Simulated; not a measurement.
ThAs (WC-type structure)

Computed with an electronic-structure code (plane waves, PAW, 420 eV cutoff): PBE, scalar-relativistic, no spin polarisation, 4×4×3 k-mesh, Gaussian smearing of 0.05 eV. The datasets are the program's generated set soft_2.

```cif
data_structure
_symmetry_space_group_name_H-M 'P 1'
_symmetry_Int_Tables_number 1
_cell_length_a 8.0865
_cell_length_b 8.0865
_cell_length_c 7.7677
_cell_angle_alpha 90.000
_cell_angle_beta 90.000
_cell_angle_gamma 120.000
_cell_volume 439.90
loop_
_atom_site_label
_atom_site_type_symbol
_atom_site_fract_x
_atom_site_fract_y
_atom_site_fract_z
_atom_site_occupancy
Th1 Th 0.00000 0.00000 0.00000 1
As1 As 0.33333 0.16667 0.25000 1
Th2 Th 0.00000 0.00000 0.50000 1
As2 As 0.33333 0.16667 0.75000 1
Th3 Th 0.00000 0.50000 0.00000 1
As3 As 0.33333 0.66667 0.25000 1
Th4 Th 0.00000 0.50000 0.50000 1
As4 As 0.33333 0.66667 0.75000 1
Th5 Th 0.50000 0.00000 0.00000 1
As5 As 0.83333 0.16667 0.25000 1
Th6 Th 0.50000 0.00000 0.50000 1
As6 As 0.83333 0.16667 0.75000 1
Th7 Th 0.50000 0.50000 0.00000 1
As7 As 0.83333 0.66667 0.25000 1
Th8 Th 0.50000 0.50000 0.50000 1
As8 As 0.83333 0.66667 0.75000 1
```

The start was a prototype's sites filled with these elements. The Crystallography Open Database lists the compound in space group Fm-3m (rock salt), so this is a trial structure.

The cell above (space group P-6m2 at a tolerance of 0.05 Å) comes from a relaxation within its symmetry on a finer mesh. All atoms were then moved at random (spread 0.05 Å) and the cell was relaxed without symmetry at fixed volume.

A non-hydrostatic stress of up to 0.2 GPa remains in this cell.

Q: What does it relax into?

A: It returns: the energy ends within 0.1 meV/atom of the undisturbed cell and space group P-6m2 is found again (tolerance 0.05 Å). The test covers only distortions that fit this cell.

```tsv
step (a selection, trial steps included)	E − E(end) (meV/atom)
1	24.9
2	12.3
3	0.0
4	0.0
```

Spin–orbit coupling, which matters for such heavy elements, is left out. The k-mesh is coarse, so small energy differences aren't converged.

Wall times with 16 atoms in the input, where recorded: PBE single point, 28 s; PBE fixed-volume relaxation, 9.4 min. They ran on 2 threads (processor not recorded). The times give a sense of scale, and aren't a controlled comparison. The program was a development build.
